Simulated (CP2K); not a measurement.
# SnGeTe2 at PBE/DZVP: moving one setting at a time

Which settings matter? One reference run, then one change at a time; some changes are unwise on purpose.

Computed with CP2K 2026.2 (PBE/DZVP, atoms fixed, no spin polarisation, unless a step's input says otherwise).

### Step 1. The starting structure

Symmetry: P4/mmm, No. 123, tetragonal system. Conventional cell: a = 4.371 Å, b = 4.371 Å, c = 6.189 Å, α = 90.00°, β = 90.00°, γ = 90.00°. Ge (site symmetry 4/mmm) is surrounded by 6 Te at 3.09 Å. Te (site symmetry 4/mmm) has 4 Sn at 3.09 Å and 2 Ge at 3.09 Å as nearest neighbours. Around Sn (site symmetry 4/mmm) lie 6 Te at 3.09 Å. Te (site symmetry 4/mmm) has 4 Ge at 3.09 Å and 2 Sn at 3.09 Å as nearest neighbours.

As a file:

```cif
data_structure
_symmetry_space_group_name_H-M 'P4/mmm'
_symmetry_Int_Tables_number 123
_cell_length_a 4.3714
_cell_length_b 4.3714
_cell_length_c 6.1888
_cell_angle_alpha 90.000
_cell_angle_beta 90.000
_cell_angle_gamma 90.000
_cell_volume 118.26
loop_
_atom_site_label
_atom_site_type_symbol
_atom_site_symmetry_multiplicity
_atom_site_Wyckoff_symbol
_atom_site_fract_x
_atom_site_fract_y
_atom_site_fract_z
_atom_site_occupancy
Ge1 Ge 1 a 0.00000 0.00000 0.00000 1
Te1 Te 1 b 0.00000 0.00000 0.50000 1
Sn1 Sn 1 d 0.50000 0.50000 0.50000 1
Te2 Te 1 c 0.50000 0.50000 0.00000 1
```

The structure type (ordered alloy on rocksalt lattice) is imposed and need not be the compound's stable one.

### Step 2. The reference run

A small atomic basis brings errors of its own in gap and pressure, and the grid adds noise to the pressure.

The input, run.inp:

```
&GLOBAL
 PROJECT run
 RUN_TYPE ENERGY_FORCE
 PRINT_LEVEL LOW
&END GLOBAL
&FORCE_EVAL
 METHOD QS
 STRESS_TENSOR ANALYTICAL
 &DFT
  BASIS_SET_FILE_NAME BASIS_MOLOPT
  POTENTIAL_FILE_NAME GTH_POTENTIALS
  &QS
   EXTRAPOLATION USE_GUESS
  &END QS
  &MGRID
   CUTOFF 350
   REL_CUTOFF 50
  &END MGRID
  &XC
   &XC_FUNCTIONAL PBE
   &END XC_FUNCTIONAL
  &END XC
  &KPOINTS
   SCHEME MONKHORST-PACK 5 5 3
   SYMMETRY F
   FULL_GRID F
  &END KPOINTS
  &SCF
   ADDED_MOS 10
   EPS_SCF 1e-6
   MAX_SCF 80
   &DIAGONALIZATION
   &END DIAGONALIZATION
   &MIXING
    METHOD BROYDEN_MIXING
    ALPHA 0.3
   &END MIXING
   &SMEAR
    METHOD FERMI_DIRAC
    ELECTRONIC_TEMPERATURE [K] 232
   &END SMEAR
   &PRINT
    &ITERATION_INFO
    &END ITERATION_INFO
   &END PRINT
  &END SCF
  &PRINT
   &BAND_STRUCTURE
    FILE_NAME bands.bs
    ADDED_MOS 6
    &KPOINT_SET
     UNITS B_VECTOR
     SPECIAL_POINT 0.00000000 0.00000000 0.00000000
     NPOINTS 0
    &END KPOINT_SET
    &KPOINT_SET
     UNITS B_VECTOR
     SPECIAL_POINT 0.00000000 0.50000000 0.00000000
     NPOINTS 0
    &END KPOINT_SET
    &KPOINT_SET
     UNITS B_VECTOR
     SPECIAL_POINT 0.50000000 0.50000000 0.00000000
     NPOINTS 0
    &END KPOINT_SET
    &KPOINT_SET
     UNITS B_VECTOR
     SPECIAL_POINT 0.00000000 0.00000000 0.50000000
     NPOINTS 0
    &END KPOINT_SET
    &KPOINT_SET
     UNITS B_VECTOR
     SPECIAL_POINT 0.00000000 0.50000000 0.50000000
     NPOINTS 0
    &END KPOINT_SET
    &KPOINT_SET
     UNITS B_VECTOR
     SPECIAL_POINT 0.50000000 0.50000000 0.50000000
     NPOINTS 0
    &END KPOINT_SET
    &KPOINT_SET
     UNITS B_VECTOR
     SPECIAL_POINT 0.00000000 0.50000000 0.45000000
     NPOINTS 0
    &END KPOINT_SET
    &KPOINT_SET
     UNITS B_VECTOR
     SPECIAL_POINT 0.05000000 0.50000000 0.50000000
     NPOINTS 0
    &END KPOINT_SET
   &END BAND_STRUCTURE
  &END PRINT
 &END DFT
 &SUBSYS
  &CELL
   A 4.37143989 0.00000000 0.00000000
   B 0.00000000 4.37143989 0.00000000
   C 0.00000000 0.00000000 6.18875587
  &END CELL
  &COORD
   SCALED
   Ge -0.00000000 -0.00000000 0.00000000
   Te -0.00000000 -0.00000000 0.50000000
   Sn 0.50000000 0.50000000 0.50000000
   Te 0.50000000 0.50000000 0.00000000
  &END COORD
  &KIND Ge
   BASIS_SET DZVP-MOLOPT-SR-GTH
   POTENTIAL GTH-PBE
  &END KIND
  &KIND Te
   BASIS_SET DZVP-MOLOPT-SR-GTH
   POTENTIAL GTH-PBE
  &END KIND
  &KIND Sn
   BASIS_SET DZVP-MOLOPT-SR-GTH
   POTENTIAL GTH-PBE
  &END KIND
 &END SUBSYS
 &PRINT
  &STRESS_TENSOR
  &END STRESS_TENSOR
  &FORCES
  &END FORCES
 &END PRINT
&END FORCE_EVAL
```

On the command line:

```sh
$ cp2k.psmp -i run.inp
```

What it wrote, cut to the lines that bear on the results:

```text
CP2K| version string:                                       CP2K version 2026.2
[...]
                             - Atoms:                                          4
[...]
                             - Spherical basis functions:                     52
[...]
 Number of electrons:                                                         20
[...]
     1 NoMix/Diag. 0.30E+00    0.3     0.38153205       -23.8655640965 -2.39E+01
[...]
    13 Broy./Diag. 0.30E+00    0.7     0.00000032       -23.7663244054  2.37E-09
  *** SCF run converged in    13 steps ***
[...]
  Overlap energy of the core charge distribution:               0.00000000006585
  Self energy of the core charge distribution:                -51.14189625673284
  Core Hamiltonian energy:                                     10.67761292664131
  Hartree energy:                                              22.46537998789104
  Exchange-correlation energy:                                 -5.76742106280632
  Electronic entropic energy:                                  -0.00000000044017
  Fermi energy:                                                 0.18309760592885
  Total energy:                                               -23.76632440538112
  Total energy (extrapolated to T->0):                        -23.76632440516103
[...]
 ENERGY| Total FORCE_EVAL ( QS ) energy [hartree]            -23.766325598473248
 FORCES| Atomic forces [hartree/bohr]
 FORCES|   Atom     x               y               z               |f|
 FORCES|      1  2.08241045E-13  2.08191051E-13  4.23516480E-14   2.97492032E-13
 FORCES|      2  9.83737925E-14  9.83015380E-14 -1.59804076E-12   1.60408070E-12
 FORCES|      3  2.62086604E-13  2.61630267E-13 -1.67190826E-13   4.06315833E-13
 FORCES|      4  6.52396746E-13  6.50639782E-13 -1.50612373E-12   1.76560538E-12
 FORCES| Sum     1.22109819E-12  1.21876264E-12 -3.22900368E-12
 FORCES| Total atomic force                                       3.66100094E-12
 STRESS| Analytical stress tensor [bar]
 STRESS|                        x                   y                   z
 STRESS|      x        2.61471579193E+04  -1.25659801249E-06  -1.46353416014E-07
 STRESS|      y       -1.25659801249E-06   2.61471522344E+04  -1.46806859176E-07
 STRESS|      z       -1.46353416014E-07  -1.46806859176E-07   2.84170174887E+03
 STRESS| 1/3 Trace                                             1.83786706342E+04
 STRESS| Determinant                                           1.94279680184E+12
[...]
```

Run time: 9.1 s. Hardware: 2 threads of Arm Neoverse V2, shared host; peak memory 0.28 GiB.

No gap; pressure 1.8 GPa.

### Step 3. Change: KPOINTS = 3x3x3

run.inp: that of step 2 with these lines changed.

```diff
@@ -23,3 +23,3 @@
   &KPOINTS
-   SCHEME MONKHORST-PACK 5 5 3
+   SCHEME MONKHORST-PACK 3 3 3
    SYMMETRY F
```

On the command line:

```sh
$ cp2k.psmp -i run.inp
```

What it wrote, cut to the lines that bear on the results:

```text
CP2K| version string:                                       CP2K version 2026.2
[...]
                             - Atoms:                                          4
[...]
                             - Spherical basis functions:                     52
[...]
 Number of electrons:                                                         20
[...]
     1 NoMix/Diag. 0.30E+00    0.4     2.08666404       -23.8655640965 -2.39E+01
[...]
    12 Broy./Diag. 0.30E+00    0.5     0.00000067       -23.7691042005 -8.73E-06
  *** SCF run converged in    12 steps ***
[...]
  Overlap energy of the core charge distribution:               0.00000000006585
  Self energy of the core charge distribution:                -51.14189625673284
  Core Hamiltonian energy:                                     10.69155640301361
  Hartree energy:                                              22.44991146021846
  Exchange-correlation energy:                                 -5.76867580709628
  Electronic entropic energy:                                  -0.00000000000009
  Fermi energy:                                                 0.18921167691591
  Total energy:                                               -23.76910420053129
  Total energy (extrapolated to T->0):                        -23.76910420053125
[...]
 ENERGY| Total FORCE_EVAL ( QS ) energy [hartree]            -23.769107484359729
 FORCES| Atomic forces [hartree/bohr]
 FORCES|   Atom     x               y               z               |f|
 FORCES|      1  1.55581511E-13  1.55577823E-13  1.71891199E-14   2.20693298E-13
 FORCES|      2  8.46925975E-14  8.53054416E-14 -1.60634282E-12   1.61083429E-12
 FORCES|      3  2.88971086E-13  2.88414465E-13 -5.59898761E-14   4.12094720E-13
 FORCES|      4  6.30547298E-13  6.29859199E-13 -1.60054971E-12   1.83195849E-12
 FORCES| Sum     1.15979249E-12  1.15915693E-12 -3.24569329E-12
 FORCES| Total atomic force                                       3.63638396E-12
[...]
```

Wall time 8 s (2 threads of Arm Neoverse V2, shared host); peak memory 0.27 GiB.

Neither run has a gap; the energy moves by -18.9 meV/atom.

### Step 4. Change: REL_CUTOFF = 30

run.inp: that of step 3 with these lines changed.

```diff
@@ -16,3 +16,3 @@
    CUTOFF 350
-   REL_CUTOFF 50
+   REL_CUTOFF 30
   &END MGRID
@@ -23,3 +23,3 @@
   &KPOINTS
-   SCHEME MONKHORST-PACK 3 3 3
+   SCHEME MONKHORST-PACK 5 5 3
    SYMMETRY F
```

On the command line:

```sh
$ cp2k.psmp -i run.inp
```

What it wrote, cut to the lines that bear on the results:

```text
CP2K| version string:                                       CP2K version 2026.2
[...]
                             - Atoms:                                          4
[...]
                             - Spherical basis functions:                     52
[...]
 Number of electrons:                                                         20
[...]
     1 NoMix/Diag. 0.30E+00    0.8     0.38153704       -23.8655749840 -2.39E+01
[...]
    13 Broy./Diag. 0.30E+00    0.6     0.00000030       -23.7663306674 -1.18E-09
  *** SCF run converged in    13 steps ***
[...]
  Overlap energy of the core charge distribution:               0.00000000006585
  Self energy of the core charge distribution:                -51.14189625673284
  Core Hamiltonian energy:                                     10.67760332734268
  Hartree energy:                                              22.46538325369055
  Exchange-correlation energy:                                 -5.76742099133570
  Electronic entropic energy:                                  -0.00000000044096
  Fermi energy:                                                 0.18309616276624
  Total energy:                                               -23.76633066741041
  Total energy (extrapolated to T->0):                        -23.76633066718993
[...]
 ENERGY| Total FORCE_EVAL ( QS ) energy [hartree]            -23.766331855055203
 FORCES| Atomic forces [hartree/bohr]
 FORCES|   Atom     x               y               z               |f|
 FORCES|      1  1.11408508E-13  1.10971718E-13 -2.46923413E-14   1.59173771E-13
 FORCES|      2 -5.35637274E-13 -5.34641230E-13 -1.36993633E-12   1.56507957E-12
 FORCES|      3  1.29311953E-12  1.29397409E-12 -1.73198800E-13   1.83753228E-12
 FORCES|      4  7.33056233E-14  7.36410537E-14 -1.87245218E-12   1.87533301E-12
 FORCES| Sum     9.42196392E-13  9.43945627E-13 -3.44027965E-12
 FORCES| Total atomic force                                       3.68975493E-12
[...]
```

Wall time 11 s (2 threads of Arm Neoverse V2, shared host); peak memory 0.28 GiB.

Neither run has a gap; the energy moves by 0.0 meV/atom.

### Step 5. Change: KPOINTS = 4x4x4

run.inp: that of step 4 with these lines changed.

```diff
@@ -16,3 +16,3 @@
    CUTOFF 350
-   REL_CUTOFF 30
+   REL_CUTOFF 50
   &END MGRID
@@ -23,3 +23,3 @@
   &KPOINTS
-   SCHEME MONKHORST-PACK 5 5 3
+   SCHEME MONKHORST-PACK 4 4 4
    SYMMETRY F
```

On the command line:

```sh
$ cp2k.psmp -i run.inp
```

What it wrote, cut to the lines that bear on the results:

```text
CP2K| version string:                                       CP2K version 2026.2
[...]
                             - Atoms:                                          4
[...]
                             - Spherical basis functions:                     52
[...]
 Number of electrons:                                                         20
[...]
     1 NoMix/Diag. 0.30E+00    0.7     0.37996880       -23.8655640965 -2.39E+01
[...]
    12 Broy./Diag. 0.30E+00    0.6     0.00000016       -23.7646039258 -1.90E-06
  *** SCF run converged in    12 steps ***
[...]
  Overlap energy of the core charge distribution:               0.00000000006585
  Self energy of the core charge distribution:                -51.14189625673284
  Core Hamiltonian energy:                                     10.67303550928730
  Hartree energy:                                              22.47215617121432
  Exchange-correlation energy:                                 -5.76789934961208
  Electronic entropic energy:                                  -0.00000000000043
  Fermi energy:                                                 0.17676701230167
  Total energy:                                               -23.76460392577788
  Total energy (extrapolated to T->0):                        -23.76460392577766
[...]
 ENERGY| Total FORCE_EVAL ( QS ) energy [hartree]            -23.764604174818370
 FORCES| Atomic forces [hartree/bohr]
 FORCES|   Atom     x               y               z               |f|
 FORCES|      1  2.04047792E-13  2.02387547E-13  6.29573272E-14   2.94210546E-13
 FORCES|      2  9.19807105E-14  9.08216308E-14 -1.57661923E-12   1.58190936E-12
 FORCES|      3  2.96899391E-13  2.97857363E-13 -1.90594817E-13   4.61730052E-13
 FORCES|      4  6.59063085E-13  6.59658539E-13 -1.43868503E-12   1.71444689E-12
 FORCES| Sum     1.25199098E-12  1.25072508E-12 -3.14294175E-12
 FORCES| Total atomic force                                       3.60692078E-12
[...]
```

Run time: 10 s. Hardware: 2 threads of Arm Neoverse V2, shared host; peak memory 0.27 GiB.

Neither run has a gap; the energy moves by +11.7 meV/atom.

### Step 6. Change: XC_FUNCTIONAL = OLYP

run.inp: that of step 5 with these lines changed.

```diff
@@ -19,3 +19,3 @@
   &XC
-   &XC_FUNCTIONAL PBE
+   &XC_FUNCTIONAL OLYP
    &END XC_FUNCTIONAL
@@ -23,3 +23,3 @@
   &KPOINTS
-   SCHEME MONKHORST-PACK 4 4 4
+   SCHEME MONKHORST-PACK 5 5 3
    SYMMETRY F
```

On the command line:

```sh
$ cp2k.psmp -i run.inp
```

What it wrote, cut to the lines that bear on the results:

```text
CP2K| version string:                                       CP2K version 2026.2
[...]
                             - Atoms:                                          4
[...]
                             - Spherical basis functions:                     52
[...]
 Number of electrons:                                                         20
[...]
     1 NoMix/Diag. 0.30E+00    0.8     0.38326715       -23.7510524889 -2.38E+01
[...]
    13 Broy./Diag. 0.30E+00    1.0     0.00000023       -23.6525764109 -3.25E-06
  *** SCF run converged in    13 steps ***
[...]
  Overlap energy of the core charge distribution:               0.00000000006585
  Self energy of the core charge distribution:                -51.14189625673284
  Core Hamiltonian energy:                                     10.74918776394766
  Hartree energy:                                              22.40892667146858
  Exchange-correlation energy:                                 -5.66879458891575
  Electronic entropic energy:                                  -0.00000000068653
  Fermi energy:                                                 0.18835526848619
  Total energy:                                               -23.65257641085302
  Total energy (extrapolated to T->0):                        -23.65257641050976
[...]
 ENERGY| Total FORCE_EVAL ( QS ) energy [hartree]            -23.652578201769742
 FORCES| Atomic forces [hartree/bohr]
 FORCES|   Atom     x               y               z               |f|
 FORCES|      1  2.62618427E-13  2.62277473E-13  2.69105175E-14   3.72131814E-13
 FORCES|      2  7.10257494E-14  7.32315551E-14 -1.57968384E-12   1.58297459E-12
 FORCES|      3  2.18183465E-13  2.17540287E-13 -2.13057617E-13   3.74594914E-13
 FORCES|      4  7.98890917E-13  7.98132487E-13 -1.20830227E-12   1.65385506E-12
 FORCES| Sum     1.35071856E-12  1.35118180E-12 -2.97413321E-12
 FORCES| Total atomic force                                       3.53491178E-12
[...]
```

Wall time 13 s (2 threads of Arm Neoverse V2, shared host); peak memory 0.28 GiB.

Totals of another method or basis aren't compared here.

### Step 7. Change: ALPHA = 0.6

run.inp: that of step 6 with these lines changed.

```diff
@@ -19,3 +19,3 @@
   &XC
-   &XC_FUNCTIONAL OLYP
+   &XC_FUNCTIONAL PBE
    &END XC_FUNCTIONAL
@@ -35,3 +35,3 @@
     METHOD BROYDEN_MIXING
-    ALPHA 0.3
+    ALPHA 0.6
    &END MIXING
```

On the command line:

```sh
$ cp2k.psmp -i run.inp
```

What it wrote, cut to the lines that bear on the results:

```text
CP2K| version string:                                       CP2K version 2026.2
[...]
                             - Atoms:                                          4
[...]
                             - Spherical basis functions:                     52
[...]
 Number of electrons:                                                         20
[...]
     1 NoMix/Diag. 0.60E+00    0.7     0.38153205       -23.8655640965 -2.39E+01
[...]
    10 Broy./Diag. 0.60E+00    0.7     0.00000006       -23.7663254006 -2.03E-06
  *** SCF run converged in    10 steps ***
[...]
  Overlap energy of the core charge distribution:               0.00000000006585
  Self energy of the core charge distribution:                -51.14189625673284
  Core Hamiltonian energy:                                     10.67761292492409
  Hartree energy:                                              22.46537897682887
  Exchange-correlation energy:                                 -5.76742104521173
  Electronic entropic energy:                                  -0.00000000044018
  Fermi energy:                                                 0.18309761813658
  Total energy:                                               -23.76632540056595
  Total energy (extrapolated to T->0):                        -23.76632540034586
[...]
 ENERGY| Total FORCE_EVAL ( QS ) energy [hartree]            -23.766325598473248
 FORCES| Atomic forces [hartree/bohr]
 FORCES|   Atom     x               y               z               |f|
 FORCES|      1  2.08795320E-13  2.08316108E-13  4.21214287E-14   2.97935062E-13
 FORCES|      2  9.74213508E-14  9.91762869E-14 -1.59872202E-12   1.60475511E-12
 FORCES|      3  2.62058843E-13  2.62009815E-13 -1.66899600E-13   4.06422756E-13
 FORCES|      4  6.51692653E-13  6.50965081E-13 -1.50452341E-12   1.76410021E-12
 FORCES| Sum     1.21996817E-12  1.22046729E-12 -3.22802360E-12
 FORCES| Total atomic force                                       3.66032773E-12
[...]
```

Wall time 8.8 s (2 threads of Arm Neoverse V2, shared host); peak memory 0.27 GiB.

Neither run has a gap; the energy moves by 0.0 meV/atom.

### Step 8. Change: MAX_SCF = 4

run.inp: that of step 7 with these lines changed.

```diff
@@ -30,3 +30,3 @@
    EPS_SCF 1e-6
-   MAX_SCF 80
+   MAX_SCF 4
    &DIAGONALIZATION
@@ -35,3 +35,3 @@
     METHOD BROYDEN_MIXING
-    ALPHA 0.6
+    ALPHA 0.3
    &END MIXING
```

On the command line:

```sh
$ cp2k.psmp -i run.inp
```

What it wrote:

```text
[... start of the log left out ...]
 * /| |                                                                        *
 *******************************************************************************

 ===== Routine Calling Stack =====

            4 scf_env_do_scf
            3 qs_energies
            2 qs_forces
            1 CP2K

Program received signal SIGABRT: Process abort signal.

Backtrace for this error:
#0  0x42407b32f957 in ???
#1  0x42409bbe4cac in __pthread_kill_implementation
#2  0x42409bb8bfb7 in raise
#3  0x42409bb75d37 in abort
#4  0x42407ba02d83 in ???
#5  0x42407ba04297 in ???
#6  0x42407c8d99ab in ???
#7  0x42407c8e3c7b in ???
#8  0x42407c75555b in ???
#9  0x42407b5e4d13 in ???
#10  0x42407b3da0cf in ???
#11  0x42407bcb745f in ???
#12  0x42407bcb9d0b in ???
#13  0x42407b3d0db3 in ???
#14  0x42407b3cef13 in ???
#15  0x42409bb76573 in __libc_start_call_main
#16  0x42409bb76657 in __libc_start_main_impl
#17  0x42407b3cf06f in ???
#18  0xffffffffffffffff in ???
```

Wall time 4.2 s (2 threads of Arm Neoverse V2, shared host); peak memory 0.26 GiB.

The run did not converge: «SCF run NOT converged».

### Step 9. What moved

| change | ends | gap (eV) | energy (meV/atom) | pressure (GPa) | time |
| --- | --- | --- | --- | --- | --- |
| none | converged | -0.01 | 0 | 1.8 | 9.1 s |
| KPOINTS = 3x3x3 | converged | 0.00 | -18.9 | +0.4 | 8 s |
| REL_CUTOFF = 30 | converged | 0.00 | 0.0 | 0.0 | 11 s |
| KPOINTS = 4x4x4 | converged | 0.00 | +11.7 | -0.2 | 10 s |
| XC_FUNCTIONAL = OLYP | converged | 0.00 | – | -0.3 | 13 s |
| ALPHA = 0.6 | converged | 0.00 | 0.0 | 0.0 | 8.8 s |
| MAX_SCF = 4 | not converged | – | – | – | 4.2 s |

The first row holds values, the others changes from it. Keys are the program's: temperature in eV (tblite) or K (CP2K), cutoffs in Ry, CUTOFP in Å. Among the numerical settings, KPOINTS = 3x3x3 moves the energy most (-18.9 meV/atom). 1 of the 6 changes gave no result. The changed runs test settings; they are no properties of the crystal.
